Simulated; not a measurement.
**35Cl nuclear quadrupole resonance in Tl₂TeCl₆**

Cell: an entry of the Crystallography Open Database (COD) whose atoms were relaxed with PBE, the cell held.

```cif
data_Tl2TeCl6
_symmetry_space_group_name_H-M 'Fm-3m'
_symmetry_Int_Tables_number 225
_cell_length_a 10.1070
_cell_length_b 10.1070
_cell_length_c 10.1070
_cell_angle_alpha 90.000
_cell_angle_beta 90.000
_cell_angle_gamma 90.000
loop_
_atom_site_label
_atom_site_type_symbol
_atom_site_symmetry_multiplicity
_atom_site_Wyckoff_symbol
_atom_site_fract_x
_atom_site_fract_y
_atom_site_fract_z
Tl Tl 8 c 0.2500 0.2500 0.2500
Te Te 4 a 0.0000 0.0000 0.0000
Cl Cl 24 e 0.2523 0.5000 0.5000
```

One atom of each set is listed; the run and its k-mesh use a cell of 9 atoms with edges of 7.15, 7.15, 7.15 Å.

Computed with an electronic-structure code: DFT, PBE, plane waves and PAW, scalar-relativistic, 420 eV cutoff, Γ-centred 3×3×3 k-points, fixed occupations.

35Cl: I = 3/2, Q = -81.12 mb (year-2017 value). Static lattice, zero field.

(1) Predict the zero-field 35Cl lines of each site.

(2) And for ³⁷Cl (I = 3/2, Q = -63.93 mb) on Cl?

Answers

(1) For I = 3/2 there is one line, ν = (|C_Q|/2)(1 + η²/3)^½.

```json
{"site": "Cl", "atoms": "6", "V_zz (10²¹ V/m²)": "14.62", "C_Q (MHz)": "-28.7", "η": "0.00", "line frequencies (MHz)": "14.3"}
```

(2) C_Q scales with Q to -22.6 MHz, with lines at 11.3 MHz.

An axis of threefold or higher order runs through Cl, so V_zz lies along it and η is zero.

Without spin–orbit coupling the gradients at and beside Te can be off by some per cent, at some sites by more.

The run behind this (9 atoms in its input) took 67 s of wall time on one thread of AMD EPYC 7R43 (Zen 3). The command was `dft run input.yaml --threads 1 --pin off --max-ram 2560MiB --backend cpu --events-out ev --progress --plain --runs-dir out`. The host was shared with other jobs. The program was a development build.
